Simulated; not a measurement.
Theory: DFT PBE, scalar-relativistic, plane waves, PAW. Settings: cutoff 420 eV, Γ-centred meshes spaced at most about 0.3 Å⁻¹ (2π included), Gaussian smearing. No spin polarisation.

These are static total energies at zero pressure.

Two relaxed structures of Sn₂GeO₃:

A. Space group Pmn2_1 (No. 31), orthorhombic, a = 3.532 Å, b = 14.871 Å, c = 4.134 Å. Around Sn on its first site lie 4 O at 2.20–2.31 Å; Sn on its second site is surrounded by 3 O at 2.18–2.24 Å and 1 O at 2.41 Å; Ge has 1 O at 1.94 Å and 2 O at 2.09 Å; O on its first site has 1 Ge at 1.94 Å and 2 Sn at 2.18 Å; around O on its second site lie 4 Sn at 2.20–2.31 Å and 4 O at 2.74 Å; 1 more site not described.

B. Space group Pm (No. 6), monoclinic, a = 4.150 Å, b = 3.516 Å, c = 14.910 Å, β = 91.2°. Around Sn on its first site lie 3 O at 2.18–2.25 Å and 1 O at 2.43 Å; Sn on its second site has 3 O at 2.18–2.25 Å and 1 O at 2.43 Å; around Sn on its third site lie 4 O at 2.20–2.31 Å; Ge on its first site has 1 O at 1.93 Å and 2 O at 2.09 Å; around O on its first site lie 2 Ge at 2.09 Å, 1 Sn at 2.25 Å and 1 Sn at 2.43 Å; 7 more sites not described.

Question: Which placement of the atoms is lower in energy, and by how much?

Answer: They are level within the accuracy (under 1 meV/atom apart). The two share one framework of sites and differ in which element sits where. A has space group Pmn2_1 (No. 31), 18.1 Å³/atom and a gap of 0.96 eV on its mesh; B has space group Pm (No. 6), 18.1 Å³/atom and a gap of 0.91 eV. Counting O atoms around Ge and Sn (those within 1.25 times the shortest such distance or 1.15 times the sum of covalent radii), A and B both have Sn 4, Ge 3. Origin: A and B, each invented, then shaken at random and relaxed again. The lowest form computed isn't among them: it has space group Pmn2_1 (No. 31), 18.2 Å³/atom and lies 8 meV/atom below the best shown.

Weakly bound directions are ill-defined at this level, which has no dispersion term (Pmn2_1, Pm), and this can change margins and order among such cells. Kohn–Sham gaps at this level usually fall short of measured ones. Cells relaxed within their symmetry can be saddle points.
